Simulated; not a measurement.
**Ca$_{2}$CuBr$_{2}$O$_{2}$: single run**

Run with:

```bash
dft run input.yaml --threads 1 --pin off --max-ram 2560MiB --backend cpu --events-out ev --progress --plain --runs-dir out
```

input.yaml:

```yaml
crystal:
  lattice:
    - [0.10131, 3.976851, 0.065974]
    - [3.813882, 0.10131, -0.058527]
    - [2.087971, 1.892116, -8.917377]
  atoms:
    - { symbol: Cu, position: [0.010185, 0.01629, 0.99052], spin: 0.6 }
    - { symbol: O, position: [0.492076, 0.015313, 0.994053] }
    - { symbol: O, position: [0.999427, 0.502943, 0.001988] }
    - { symbol: Ca, position: [0.410746, 0.416708, 0.189046] }
    - { symbol: Ca, position: [0.582601, 0.587688, 0.821875] }
    - { symbol: Br, position: [0.18299, 0.156057, 0.669787] }
    - { symbol: Br, position: [0.826542, 0.838768, 0.336139] }
kpoints:
  mp_grid: { grid: [5, 5, 2], shift: [0.0, 0.5, 0.5] }
magnetization:
  spin_polarized: true
scf:
  occupations: { method: fermi_dirac }
  max_iter: 50
hamiltonian:
  pseudopotentials: { kind: paw }
  xc: r2scan
  hubbard:
    projectors: all-electron-ortho-atomic
    sites: [{ species: Cu, l: d, u_eff: 4.74 }]
basis:
  ecutwfc: 500
  ecutrho_ratio: 2
output:
  forces: true
  stress: true
  eigenvalues: true
```

Origin of the cell: a strained cell with displaced atoms, so it need not be a known compound.

The smearing width isn't typed, so it takes its default of 0.1 eV.

Output (shortened):

```
SCF iter   1: F=—  HF=-17008.163515 eV  Δρ=3.92e-2  dr2=9.95e0  dr2_τ=4.79e-2  dr2_m=4.19e-1  M=0.226 μB ∫|m|=0.237 μB
SCF iter   2: F=—  HF=-17007.288141 eV  Δρ=2.30e-2  dr2=5.66e0  dr2_τ=8.44e-3  dr2_m=1.55e-1  M=0.266 μB ∫|m|=0.278 μB  defer=97  κ⁻¹=1.0e0(r=1)
SCF iter   3: F=—  HF=-17006.539703 eV  Δρ=1.25e-2  dr2=2.34e0  dr2_τ=6.06e-3  dr2_m=7.25e-2  M=0.275 μB ∫|m|=0.287 μB  defer=99  κ⁻¹=2.0e-1(r=2)
SCF iter   4: F=—  HF=-17006.202382 eV  Δρ=8.72e-3  dr2=8.64e-1  dr2_τ=3.90e-3  dr2_m=2.95e-2  M=0.285 μB ∫|m|=0.300 μB  defer=98  κ⁻¹=1.5e-2(r=3)
[… 37 lines left out …]
SCF iter  42: F=—  HF=-17006.023779 eV  Δρ=1.63e-5  dr2=8.92e-7  dr2_τ=2.99e-9  dr2_m=8.22e-8  M=0.000 μB ∫|m|=0.001 μB  defer=102  κ⁻¹=3.5e-5(r=8)
SCF iter  43: F=—  HF=-17006.023783 eV  Δρ=9.43e-6  dr2=2.15e-7  dr2_τ=9.83e-10  dr2_m=4.82e-8  M=0.001 μB ∫|m|=0.001 μB  defer=102  κ⁻¹=1.7e-5(r=8)
SCF iter  44: F=—  HF=-17006.023783 eV  Δρ=4.36e-6  dr2=5.80e-8  dr2_τ=2.17e-10  dr2_m=3.19e-9  M=0.000 μB ∫|m|=0.000 μB  κ⁻¹=2.0e-5(r=8)
SCF iter  45: F=-17006.023783 eV  HF=-17006.023783 eV  Δρ=2.23e-6  dr2=2.63e-8  dr2_τ=4.88e-11  dr2_m=3.43e-10  M=0.000 μB ∫|m|=0.000 μB
WARN: the starting moments were not kept: the SCF closed with an absolute magnetisation of 9.2e-5 μB, where they sum to 0.6 μB in size (1 site). That is at most 0.1 of that sum. Measured as d […]
Error: the SCF from the lowest point of a search for a lower state, which read 2.464e-2 eV lower, used up what the SCFs ahead of it had left of `scf.max_iter`, one limit on all the SCFs of a […]
The SCF converged. A probe of the SCF map at the close read a value of the dielectric operator 1 − χ₀K of -0.27.
Step failed. What follows is not a result of the run: it is the report of the last solve that finished, which converged after 45 SCF iterations.
Magnetization: 0.0000 μB (32.5000 up, 32.5000 down)
Absolute magnetization: 0.0001 μB (∫|ρ↑−ρ↓|, with the PAW one-centre terms)
Spin contamination: 0.0000 ħ² per cell (⟨S²⟩ above its minimum at these occupations)
Per-site moments (μB) at R_I (Å): [(-1.297e-5, 0.777025), (1.663e-5, 0.793531), (3.250e-5, 0.777025), (-1.337e-6, 1.049349), (-1.331e-6, 0.979692), (-2.316e-7, 1.182783), (-2.952e-8, 1.203605)]
Free energy (F): -17006.023783 eV
Harris-Foulkes:  -17006.023783 eV  (|F-HF|=6.50e-8)
[… 27 lines left out …]
  atom   4  Ca     0.040478    -0.118180     1.214592
  atom   5  Ca     0.039867     0.179531    -0.781548
  atom   6  Br     0.208949    -0.305850     0.380565
  atom   7  Br    -0.114592     0.152031    -0.154199
  max |Σ_I F_I| component: 1.36e-4 eV/Å
--- Stress (GPa, compression-positive) ---
        1.052260      -2.811397       1.068925
       -2.811394      -2.767137      -1.085623
        1.068923      -1.085625      -2.270688
  P = ⅓ Tr σ = -1.3285 GPa (-13.285 kbar)
End of that report.
```

What is wrong with this input?

It holds a density cutoff below four times the waves': `basis.ecutrho_ratio` typed as 2. No converged result was reached.

Time: 3.2 min on 1 thread of Intel(R) Xeon(R) 6975P-C (Granite Rapids), on a shared host, peak memory 0.85 GiB, from the program's own first density.
